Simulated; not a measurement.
Computed with DFT PBE, scalar-relativistic, plane waves, PAW. Settings: cutoff 420 eV, Γ-centred meshes spaced at most about 0.3 Å⁻¹, and about 0.25 Å⁻¹ or finer for metals (2π included), Gaussian smearing. No spin polarisation.

These are static total energies at zero pressure.

Two forms of Ti3Al3Cu2 were relaxed alike.

A.

Space group P6_3/mcm (No. 193). a = 7.519 Å, b = 7.519 Å, c = 4.981 Å, α = 90.00°, β = 90.00°, γ = 120.00°
```
atom  site  symmetry       x       y       z
  Ti    6g       m2m  0.2163  0.2163  0.7500
  Al    6g       m2m  0.4134  0.0000  0.7500
  Cu    4d       3.2  0.6667  0.3333  0.5000
```

B.

Space group P4/mmm (No. 123). a = 2.848 Å, b = 2.848 Å, c = 14.799 Å, α = 90.00°, β = 90.00°, γ = 90.00°
```
atom  site  symmetry       x       y       z
  Ti    2g       4mm  0.0000  0.0000  0.7308
  Ti    1a     4/mmm  0.0000  0.0000  0.0000
  Al    2h       4mm  0.5000  0.5000  0.8637
  Al    1b     4/mmm  0.0000  0.0000  0.5000
  Cu    2h       4mm  0.5000  0.5000  0.6057
```

**Question.** Which is lower in energy, and by how much?

**Answer.** B is lower, by 38 meV/atom. A has space group P6_3/mcm (No. 193), 15.2 Å³/atom and no gap on its mesh; B has space group P4/mmm (No. 123), 15.0 Å³/atom and no gap. Counting all near atoms (those within 1.25 times the shortest distance at each site; a plus sign parts nearer from farther groups; a slash parts the counts of unlike sites), A has Ti 11+4, Al 11, Cu 8 and B has Ti 12/12+1, Al 12/8+4, Cu 13. Both come from invented guesses. The lowest form computed isn't among them: it has space group P4/mmm (No. 123), 15.0 Å³/atom and lies 4 meV/atom below the best shown.

Cells relaxed within their symmetry can be saddle points. Some candidate types were left out of the draw beforehand, so a known form may be missing.
